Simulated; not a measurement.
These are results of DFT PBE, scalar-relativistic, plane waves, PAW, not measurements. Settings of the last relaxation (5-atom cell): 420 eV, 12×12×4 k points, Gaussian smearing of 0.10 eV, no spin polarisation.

The zero of energy is the elements' standard structures at the same level; no fitted shifts are applied.

Question: Find a candidate trigonal metal made of Ga and Li, with a formation energy near −0.10 eV/atom and about 18 Å³ per atom, in a cell of 5 atoms. Its symmetry should be P3m1 (No. 156).

Answer: Li3Ga2, space group P3m1 (No. 156). Around Li on its first site lie 3 Ga at 2.77 Å and 9 Li at 3.01–3.09 Å; Li on its second site has 12 Li at 3.01–3.10 Å; Li on its third site is surrounded by 3 Ga at 2.77 Å and 9 Li at 3.01–3.10 Å; Ga on its first site has 3 Li at 2.77 Å and 9 Ga at 2.87–3.01 Å; 1 more site not described.

```cif
data_structure
_symmetry_space_group_name_H-M 'P3m1'
_symmetry_Int_Tables_number 156
_cell_length_a 3.0085
_cell_length_b 3.0085
_cell_length_c 11.7160
_cell_angle_alpha 90.000
_cell_angle_beta 90.000
_cell_angle_gamma 120.000
_cell_volume 91.84
loop_
_atom_site_label
_atom_site_type_symbol
_atom_site_symmetry_multiplicity
_atom_site_Wyckoff_symbol
_atom_site_fract_x
_atom_site_fract_y
_atom_site_fract_z
_atom_site_occupancy
Li1 Li 1 b 0.33333 0.66667 0.99522 1
Li2 Li 1 c 0.66667 0.33333 0.21372 1
Li3 Li 1 b 0.33333 0.66667 0.43249 1
Ga1 Ga 1 a 0.00000 0.00000 0.61660 1
Ga2 Ga 1 c 0.66667 0.33333 0.81126 1
```

| Property | Result |
| --- | --- |
| Volume per atom | 18.37 Å³ |
| Density | 2.90 g/cm³ |
| Formation energy | −0.10 eV/atom |
| Gap on the 12×12×4 mesh of the 5-atom cell | 0 eV (a metal) |

The structure comes from a generated guess, relaxed at this level; another structure or a mixture of phases may lie lower. The answer needn't be unique; the calculation gave this one.

Symmetry constrained the relaxation, so the result can be a saddle point.

Wall-clock times with 5 atoms in the input, where recorded: PBE single point, 6.5 s; PBE cell relaxation (2 runs), 43 s to 5.5 min each. They ran on one thread of Intel Xeon at 2.5 GHz (Skylake/Cascade Lake). Launch command: `dft run input.yaml --threads 1 --pin off --max-ram 2560MiB --backend cpu --events-out ev --progress --plain --runs-dir out`. This isn't a like-for-like benchmark. The hosts were shared, so the times are rough. The program was a development build.
